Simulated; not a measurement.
**RbBr (rocksalt): from the first guess to the electronic structure**

What volume does RbBr (rocksalt) take, and is it a metal or an insulator at this level? The pressure is brought towards zero step by step, and the electronic structure follows.

Computed with an electronic-structure code (DFT PBE, scalar-relativistic, plane waves, PAW, unless a step's input says otherwise).

1 further run of the same task is left out (it didn't finish).

**1. The system as given**

Symmetry: Fm-3m, No. 225, cubic system. The conventional cell has a = 6.878 Å, b = 6.878 Å, c = 6.878 Å, α = 90.00°, β = 90.00°, γ = 90.00°. Rb (site symmetry m-3m) is surrounded by 6 Br at 3.44 Å. Around Br (site symmetry m-3m) lie 6 Rb at 3.44 Å.

Coordinates:

```cif
data_structure
_symmetry_space_group_name_H-M 'P 1'
_symmetry_Int_Tables_number 1
_cell_length_a 4.8633
_cell_length_b 4.8633
_cell_length_c 4.8633
_cell_angle_alpha 60.000
_cell_angle_beta 60.000
_cell_angle_gamma 60.000
_cell_volume 81.34
loop_
_atom_site_label
_atom_site_type_symbol
_atom_site_fract_x
_atom_site_fract_y
_atom_site_fract_z
_atom_site_occupancy
Rb1 Rb 0.50000 0.50000 0.50000 1
Br1 Br 0.00000 0.00000 0.00000 1
```

**2. The first run**

Input file input.yaml:

```yaml
crystal:
  lattice:
    - [0.0, 3.4388859257, 3.4388859257]
    - [3.4388859257, 0.0, 3.4388859257]
    - [3.4388859257, 3.4388859257, 0.0]
  atoms:
    - { symbol: Rb, position: [0.5, 0.5, 0.5] }
    - { symbol: Br, position: [0.0, 0.0, 0.0] }
basis:
  ecutwfc: 420
  ecutrho_ratio: 4
kpoints:
  mp_grid: { grid: [8, 8, 8] }
hamiltonian:
  xc: pbe
scf:
  occupations: { method: gaussian, width: 0.05 }
output:
  forces: true
  stress: true
  eigenvalues: true
```

Run with:

```sh
dft run input.yaml --threads 2 --pin off --max-ram 2662MiB --backend cpu --events-out ev --progress --plain --runs-dir out
```

Further steps of the session: A step to a new volume; A step to a new volume; Bands and density of states at the final cell.

**Question.** What will these runs give? Wanted: space group; conventional cell; volume; pressure; gap; Bader charges; highest ELF outside the cores.

**Answer**, as computed:

| quantity | value |
| --- | --- |
| space group | Fm-3m (No. 225) |
| conventional cell | a = 7.017 Å, b = 7.017 Å, c = 7.017 Å, α = 90.00°, β = 90.00°, γ = 90.00° |
| volume | 43.182 Å³/atom |
| pressure | 0.01 GPa |
| gap | 4.19 eV on the path, direct |
| Bader charges | Rb +0.83; Br -0.83 e |
| highest ELF outside the cores | 0.89, about 0.8 Å from Br |

In words: From the first run shown, the volume went from 40.67 to 43.18 Å³/atom (+6.2 %) in 3 runs, where the pressure is zero within 0.01 GPa. The gap on the path is direct, 4.19 eV, with the valence top at Γ and the conduction bottom at Γ; the top 0.3 eV of the valence band is led by Br 4p (99 % of the projected weight), the lowest 1.5 eV of the conduction band by Rb 5s (79 % of the projected weight). It is the Kohn-Sham gap of a semilocal functional; such gaps usually fall short of measured ones. Rb gives up the most charge, +0.83 e by Bader's partition. Measured lattice constant a of RbBr: 6.889 Å (a printed reference work, textbook). This calculation gives 7.017 Å (+1.9 %). The calculation is for 0 K without zero-point motion.

**Sources of the measured values.**

A printed reference work, textbook reports, for a bulk crystal of RbBr: lattice constant a 6.889 Å.

Timing: 4 timed runs behind this (PBE single point; inputs of 2 atoms) took 1.1 to 9 s of wall time each, on 2 threads of Arm Neoverse V1. The hosts were shared with other jobs. The program was a development build.
